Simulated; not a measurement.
**Kick test of a cell of Al₃Ru₂**

It was reached by relaxing an invented guess, and it needn't be the stable form of this composition.

Method: DFT PBE, scalar-relativistic, plane waves, PAW. Cutoff 420 eV; k points 14×14×14 on the computed 5-atom cell (Γ-centred); Gaussian smearing, width 0.10 eV; no spin polarisation.

The cell below (5 atoms, space group I4/mmm (No. 139)) is relaxed within its symmetry.

```
Al Ru
1.0
    -1.55010    1.55010    7.18451
     1.55010   -1.55010    7.18451
     1.55010    1.55010   -7.18451
Al Ru
3 2
Cartesian
  0.0000 0.0000 2.7877
  0.0000 0.0000 11.5813
  0.0000 0.0000 0.0000
  0.0000 0.0000 8.7057
  0.0000 0.0000 5.6633
```

For the test a repeat of it with 10 atoms (edges 3.10, 6.20, 7.51 Å) was strained at random (σ = 1.5 % a component), the atoms were moved at random (σ = 0.05 Å), and all was relaxed again on a coarse 8×4×8 mesh (in the run’s order of axes) with 0.20 eV smearing, with no symmetry imposed.

Question: Does it come back?

Answer: It returns, within 1 meV/atom of the unmoved cell on that mesh and with the same symmetry when read at 0.1 Å. So it is stable against the distortions that fit this cell and that this random move excites. Modes that don't fit the cell aren't tested.

Wall time of the runs, where recorded: PBE single point (10 atoms), 27 s; PBE cell relaxation (2 runs, 5 to 10 atoms), 99 s to 6.2 min each. They ran on one thread of Intel Xeon Platinum 8488C (Sapphire Rapids). The times give a sense of scale, and aren't a controlled comparison. The hosts were shared with other jobs. The program was a development build.
